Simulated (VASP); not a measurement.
# GaN (Imm2) in VASP: further runs, part 2 of 2

VASP 6.6.1. The steps go on from the part before.

## (6) Relaxation of cell and atoms, PBE

This run uses another cell than the first one, of 13.91 Å³/atom, 1.096 times its volume.

File INCAR:

```
  PREC = Accurate
  ENCUT = 600
  EDIFF = 1E-6
  ISMEAR = 0
  SIGMA = 0.02
  LREAL = False
  LASPH = True
  NELM = 80
  ALGO = Normal
  ISIF = 3
  LWAVE = False
  LCHARG = False
  GGA = PE
  IBRION = 2
  NSW = 60
  EDIFFG = -0.005
  LATTICE_CONSTRAINTS = .FALSE. .FALSE. .TRUE.
```

File KPOINTS:

```
Automatic mesh
0
Gamma
  8 5 13
```

File POSCAR:

```
GaN
1.0
    4.0659927560      0.0000000000      0.0000000000
    0.0000000000      5.7501821000      0.0000000000
    0.0000000000      0.0000000000      2.3791398451
Ga N
2 2
Direct
    0.0000000000      0.0000000000      0.0000000000
    0.5000000000      0.5000000000      0.5000000000
    0.0000000000      0.2500000000      0.5000000000
    0.5000000000      0.7500000000      0.0000000000
```

Potentials or basis: VASP PAW PBE potentials, release 64 (Ga_d, N).

The run is started by

```sh
$ cat potpaw_PBE.64/Ga_d/POTCAR potpaw_PBE.64/N/POTCAR > POTCAR
$ mpirun -np 1 vasp_std > vasp.out
```

OUTCAR:

```text
PREC = Accurate
   ENCUT = 600
   EDIFF = 1E-6
   ISMEAR = 0
   LREAL = False
   LASPH = True
   NELM = 80
   ISIF = 3
   GGA = PE
   IBRION = 2
   NSW = 60
   EDIFFG = -0.005

 ion  position               nearest neighbor table
   1  0.000  0.000  0.000-   3 1.87   3 1.87
   2  0.500  0.500  0.500-   4 1.87   4 1.87
   3  0.000  0.250  0.500-   1 1.87   1 1.87
   4  0.500  0.750  0.000-   2 1.87   2 1.87

  LATTYP: Found a simple orthorhombic cell.
 ALAT       =     2.3791398451
 B/A-ratio  =     1.7090179732
 C/A-ratio  =     2.4169163960

  Lattice vectors:

 A1 = (   0.0000000000,   0.0000000000,   2.3791398451)
 A2 = (   4.0659927560,   0.0000000000,   0.0000000000)
 A3 = (   0.0000000000,   5.7501821000,   0.0000000000)

Analysis of symmetry for initial positions (statically):
=====================================================================
 Subroutine PRICEL returns following result:

  LATTYP: Found a body centered orthorhombic cell.
 ALAT       =     2.3791398451
 B/A-ratio  =     1.7090179732
 C/A-ratio  =     2.4169163960

  Lattice vectors:

 A1 = (  -2.0329963780,  -2.8750910500,  -1.1895699226)
 A2 = (   2.0329963780,  -2.8750910500,   1.1895699226)
 A3 = (  -2.0329963780,   2.8750910500,   1.1895699225)

   2 primitive cells build up your supercell.

 Routine SETGRP: Setting up the symmetry group for a
 simple orthorhombic supercell.

 Subroutine GETGRP returns: Found  4 space group operations
 (whereof  4 operations were pure point group operations)
 out of a pool of  8 trial point group operations.

The static configuration has the point symmetry C_2v.

Analysis of symmetry for dynamics (positions and initial velocities):
=====================================================================
 Subroutine PRICEL returns following result:

  LATTYP: Found a body centered orthorhombic cell.
 ALAT       =     2.3791398451
 B/A-ratio  =     1.7090179732
 C/A-ratio  =     2.4169163960

  Lattice vectors:

[... 129 lines left out ...]
   EFERMI_NEDOS =   21; number of points for ismear=-14 and -15
   IALGO  =     38    algorithm
   IMIX   =      4    mixing-type and parameters
     AMIX     =   0.40;   BMIX     =  1.00
     AMIX_MAG =   1.60;   BMIX_MAG =  1.00
  volume/ion in A,a.u.               =      13.91        93.84
  Fermi-wavevector in a.u.,A,eV,Ry     =   1.416075  2.675994 27.283335  2.005269
  Thomas-Fermi vector in A             =   2.537447
   LORBIT       =      0    0 simple, 1 ext, 2 COOP (PROOUT), +10 PAW based schemes
   GGA     = PE    functional components
   LHFCALC =     F    Hartree Fock is set to
   AEXX    =    0.0000 exact exchange contribution
   IVDW    =     0    specifies the selected vdW correction
   LEPSILON=     F    determine dielectric tensor
   LRPA    =     F    only Hartree local field effects (RPA)
 conjugate gradient relaxation of ions
 non-spin polarized calculation
 Gauss-broadening in eV      SIGMA  =   0.02
  energy-cutoff  :      600.00
  volume of cell :       55.62
 maximum number of plane-waves:      1878
   NGX = 17   NGY = 23   NGZ =  9

--------------------------------------- Ionic step        1  -------------------------------------------

 number of electron      36.0000025 magnetization

 Free energy of the ion-electron system (eV)
  ---------------------------------------------------
  ext. energy  EPLUGINS =         0.00000000
  ---------------------------------------------------
  free energy    TOTEN  =       -17.81183526 eV

  energy without entropy =      -17.81159140  energy(sigma->0) =      -17.81171333

 E-fermi :   4.6880     XC(G=0): -10.6262

 val. band max:        4.6839834110   @ k =   0.0000   0.4000   0.2308
 cond. band min:       4.7055804223   @ k =   0.2500   0.0000   0.1538
 fundamental gap:      0.0215970113
 Fermi energy:         4.6879908961

 k-point     1 :       0.0000    0.0000    0.0000
  band No.  band energies     occupation
      1     -12.5609      2.00000
      2     -12.1889      2.00000
      3     -11.0587      2.00000
      4     -10.9533      2.00000
      5     -10.5558      2.00000
      6     -10.4180      2.00000
[... 698 lines left out ...]
  FREE ENERGIE OF THE ION-ELECTRON SYSTEM (eV)
  ---------------------------------------------------
  free  energy   TOTEN  =       -19.5054618382 eV

  energy  without entropy=      -19.5052228684  energy(sigma->0) =      -19.50534235

[... ionic steps 4 to 13 ...]

--------------------------------------- Ionic step       14  -------------------------------------------

 number of electron      36.0000036 magnetization

------------------------ aborting loop because EDIFF is reached ----------------------------------------
[... 71 lines left out ...]
--------------------------------------- Ionic step       16  -------------------------------------------

 number of electron      36.0000036 magnetization

 Free energy of the ion-electron system (eV)
  ---------------------------------------------------
  ext. energy  EPLUGINS =         0.00000000
  ---------------------------------------------------
  free energy    TOTEN  =       -20.50649976 eV

  energy without entropy =      -20.50645414  energy(sigma->0) =      -20.50647695

 E-fermi :   1.3534     XC(G=0):  -9.1986

 val. band max:        1.3531774917   @ k =   0.0000   0.0000   0.3846
 cond. band min:       1.4620115977   @ k =   0.0000   0.0000   0.0769
 fundamental gap:      0.1088341060
 Fermi energy:         1.3534404406

 k-point     1 :       0.0000    0.0000    0.0000
  band No.  band energies     occupation
      1     -13.5203      2.00000
      2     -13.4363      2.00000
      3     -12.5102      2.00000
      4     -12.4885      2.00000
      5     -12.4779      2.00000
      6     -12.4489      2.00000
[... 622 lines left out ...]
  FREE ENERGIE OF THE ION-ELECTRON SYSTEM (eV)
  ---------------------------------------------------
  free  energy   TOTEN  =       -20.5064997615 eV

  energy  without entropy=      -20.5064541377  energy(sigma->0) =      -20.50647695

 reached required accuracy - stopping structural energy minimisation
```

OSZICAR:

```text
N       E                     dE             d eps       ncg     rms          rms(c)
DAV:   1     0.289180601683E+03    0.28918E+03   -0.20276E+04  4910   0.307E+03
DAV:   2     0.186660685017E+02   -0.27051E+03   -0.26215E+03  5108   0.548E+02
[... 143 lines left out ...]
DAV:   3    -0.205064996273E+02   -0.30937E-06   -0.12024E-05  5788   0.309E-02    0.441E-03
DAV:   4    -0.205064994276E+02    0.19967E-06   -0.15835E-06  2644   0.210E-02
  15 F= -.20506499E+02 E0= -.20506477E+02  d E =-.408215E-04
       N       E                     dE             d eps       ncg     rms          rms(c)
DAV:   1    -0.205064992231E+02    0.40421E-06   -0.16564E-04  4740   0.106E-01    0.276E-03
DAV:   2    -0.205064997615E+02   -0.53839E-06   -0.77135E-06  4788   0.333E-02
  16 F= -.20506500E+02 E0= -.20506477E+02  d E =-.411553E-04
```

CONTCAR:

```text
GaN
   1.00000000000000
     4.0659927560000000    0.0000000000000000    0.0000000000000000
     0.0000000000000000    5.7501821000000000    0.0000000000000000
     0.0000000000000000    0.0000000000000000    3.1409775486965135
  Ga              N
     2     2
Direct
     0.0000000000000000    0.0356727763125398    0.0000000000000000
     0.5000000000000000    0.5356727763125397    0.5000000000000000
     0.0000000000000000    0.2143272236874602    0.5000000000000000
     0.5000000000000000    0.7143272236874603    0.0000000000000000

  0.00000000E+00  0.00000000E+00  0.00000000E+00
  0.00000000E+00  0.00000000E+00  0.00000000E+00
  0.00000000E+00  0.00000000E+00  0.00000000E+00
  0.00000000E+00  0.00000000E+00  0.00000000E+00
```

It took 11 min on 1 thread of Intel Xeon Platinum 8488C (Sapphire Rapids), shared host; peak memory 0.28 GiB.

What came out:

```yaml
Free_energy: -20.5065 eV
Relaxed_volume: 18.36 Å³/atom
Relaxed_cell: a = 4.066 Å, b = 5.750 Å, c = 3.141 Å, α = 90.00°, β = 90.00°, γ = 90.00°
Space_group_after_relaxing_to_0.05_Å: Imm2 (No. 44)
Energy_gained_by_relaxing: 673.7 meV/atom
Ionic_steps: 16
Pressure_after_relaxing: -11.5 GPa
Band_gap_on_the_k_mesh: none (metal or under the smearing width)
```

Forces on the atoms (eV/Å):
```
Ga   0.000  0.002  0.000
Ga   0.000  0.002  0.000
N    0.000 -0.002  0.000
N    0.000 -0.002  0.000
```

The path:
```
step  energy change (eV)  largest force (eV/Å)  pressure (GPa)  volume (Å³)
   1              0.0000                2.3016           11.33        55.62
   2             -1.6604                1.3306          -22.26        68.24
   3             -1.6936                1.0646          -19.10        65.63
   4             -1.6959                1.1929          -20.54        66.65
   5             -1.9999                1.2180          -21.78        69.41
   6             -2.1757                0.8345          -22.82        77.70
   7             -2.2559                1.0625          -22.63        73.92
   8             -2.4912                0.8031          -19.67        73.43
   9             -2.6857                0.0446          -11.54        72.57
  10             -2.6856                0.0115          -11.20        72.54
  11             -2.6945                0.0100          -11.36        73.33
  12             -2.6946                0.0131          -11.40        73.44
  13             -2.6946                0.0122          -11.34        73.42
  14             -2.6947                0.0056          -11.59        73.44
  15             -2.6947                0.0002          -11.45        73.44
  16             -2.6947                0.0020          -11.52        73.44
```

Final structure:
```yaml
crystal:
  lattice:
    - [4.06599, 0.00000, 0.00000]
    - [0.00000, 5.75018, 0.00000]
    - [0.00000, 0.00000, 3.14098]
  atoms:
    - { symbol: Ga, position: [0.00000, 0.03567, 0.00000] }
    - { symbol: Ga, position: [0.50000, 0.53567, 0.50000] }
    - { symbol: N, position: [0.00000, 0.21433, 0.50000] }
    - { symbol: N, position: [0.50000, 0.71433, 0.00000] }
```

Caveat: the volume moved by over 15 % at a fixed basis, so the end points are rough.

## (7) The runs side by side

| task | level | potentials or basis | cell | k mesh | cutoff (eV) | gap on the mesh (eV) | pressure (GPa) |
| --- | --- | --- | --- | --- | --- | --- | --- |
| relaxation of cell and atoms | LDA | VASP PAW LDA potentials, release 64 (Ga_d, N) | relaxed | 8 × 6 × 11 | 600 | 0.03 | -23.7 |
| electrostatic potential | LDA | VASP PAW LDA potentials, release 64 (Ga_d, N) | Imm2, 14.07 Å³/atom | 8 × 6 × 11 | 520 | 0.03 | -23.6 |
| relaxation of cell and atoms | PBE | VASP PAW PBE potentials, release 64 (Ga_d, N) | relaxed | 8 × 5 × 13 | 600 | none | -11.5 |

Alike in all rows: no spin polarisation; smearing gaussian 0.02 eV.

Caveats: an odd mesh through Γ misses points on the zone boundary, where band edges often lie (some runs); so large a pressure means that the cell lies far from this level's equilibrium, or that cutoff or potentials fall short (some runs); the volume moved by over 15 % at a fixed basis, so the end points are rough (some runs).

Absolute energies hang on the potentials; compare differences alone.
